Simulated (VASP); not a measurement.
# GaN, ion-clamped dielectric tensor: which settings are enough?

GaN, F-43m (no. 216), 2 atoms in the cell. PBE, ion-clamped dielectric tensor and Born charges; PAW potentials Ga_d, N (PBE set). VASP 6.6.1.

Wanted: ion-clamped dielectric constant, mean within 1 %; Born charges within 0.02 e.

Geometry: relaxed with this functional.

POSCAR:
```
GaN
1.0
    0.0000000000      2.2741589588      2.2741589588
    2.2741589588      0.0000000000      2.2741589588
    2.2741589588      2.2741589588      0.0000000000
Ga N
1 1
Direct
    0.0000000000      0.0000000000      0.0000000000
    0.2500000000      0.2500000000      0.2500000000
```

The series start from k mesh: 10x10x10; Plane-wave cutoff (eV): 520; SCF threshold (eV): 1e-8; Precision mode: Accurate; Method: perturbation theory (LEPSILON). Each series keeps the choices made before it, and each single choice may use up half of a tolerance.

## k mesh

| k mesh | Ion-clamped dielectric constant, mean | Born charges, largest deviation (e) | Time (s) |
|---|---|---|---|
| 6x6x6 | 7.384 | 0.046 | 24 |
| 8x8x8 | 6.497 | 0.010 | 34 |
| 10x10x10 | 6.24 | 0.003 | 48 |
| 12x12x12 | 6.151 | 0.001 | 68 |
| 16x16x16 (reference) | 6.101 | 0.000 | 133 |

Chosen: 16x16x16; the next looser run is off by more than half of the tolerance, so convergence isn't shown beyond this value.

## Plane-wave cutoff (eV)

| Plane-wave cutoff (eV) | Ion-clamped dielectric constant, mean | Born charges, largest deviation (e) | Time (s) |
|---|---|---|---|
| 320 | 6.148 | 0.017 | 116 |
| 400 | 6.113 | 0.005 | 124 |
| 460 | 6.1 | 0.001 | 126 |
| 520 | 6.101 | 0.000 | 133 |
| 640 (reference) | 6.101 | 0.000 | 318 |

Chosen: 400, the loosest value from which every tighter one stays within half of the tolerance.

## SCF threshold (eV)

| SCF threshold (eV) | Ion-clamped dielectric constant, mean | Born charges, largest deviation (e) | Time (s) |
|---|---|---|---|
| 1e-6 | 6.113 | 0.000 | 113 |
| 1e-7 | 6.113 | 0.000 | 121 |
| 1e-8 (reference) | 6.113 | 0.000 | 124 |

Chosen: 1e-6.

## Precision mode

| Precision mode | Ion-clamped dielectric constant, mean | Born charges, largest deviation (e) | SCF iterations | Time (s) |
|---|---|---|---|---|
| Accurate | 6.113 | 0.000 | 108 | 113 |
| Normal | 6.112 | 0.000 | 108 | 50 |
| Single | 6.112 | 0.000 | 108 | 106 |

Chosen: Normal, the fastest of those that stay within half of the tolerance.

## Method

| Method | Ion-clamped dielectric constant, mean | Born charges, largest deviation (e) | SCF iterations |
|---|---|---|---|
| perturbation theory (LEPSILON) | 6.112 | 0.000 | 108 |
| LEPSILON with LPEAD | 6.096 | 0.005 | 64 |
| LEPSILON with LPEAD, IPEAD 2 | 6.08 | 0.004 | 64 |
| finite field 0.01 eV/A | 6.054 | 0.002 | 98 |

Chosen: perturbation theory (LEPSILON).

## All choices together

| Input | Ion-clamped dielectric constant, mean | Born charges, largest deviation (e) | Time (s) |
|---|---|---|---|
| program defaults, k mesh 6x6x6 (naive) | 7.375 | 0.037 | 4.8 |
| chosen settings | 6.112 | 0.005 | 50 |
| reference settings throughout | 6.101 | 0.000 | 318 |

The chosen settings stay within the tolerance of the reference run, but the reference itself isn't shown to be converged in: k mesh.

## The input

INCAR:
```
SYSTEM = GaN
PREC = Normal
ENCUT = 400
EDIFF = 1E-6
ISMEAR = 0
SIGMA = 0.02
LREAL = .False.
LASPH = .True.
ALGO = Normal
NELM = 120
LWAVE = .False.
LCHARG = .False.
GGA = PE
LEPSILON = .True.
KPAR = 2
```

KPOINTS:
```
Automatic mesh
0
Gamma
  16 16 16
  0 0 0
```

Commands:
```
cat potpaw_PBE.64/Ga_d/POTCAR potpaw_PBE.64/N/POTCAR > POTCAR
mpirun -np 2 vasp_std > vasp.out
```

Limits: the cell was relaxed beforehand at a higher cutoff and on a dense mesh; whether these settings would do for relaxing it wasn't tried.

The chosen input took VASP 6.6.1 50 s on 2 cores (Intel Xeon 6975P-C (Granite Rapids)), a shared host.

## An input that fails: band parallelism (NCORE) with linear response

What the run shows: VASP internal routines have requested a change of the k-point set. Unfortunately, this is only possible if NPAR=number of nodes. Please remove the tag NPAR from the INCAR file and restart the ….

Changes against the starting input:
```
- KPAR = 2
+ KPAR = 1
+ NCORE = 2
```
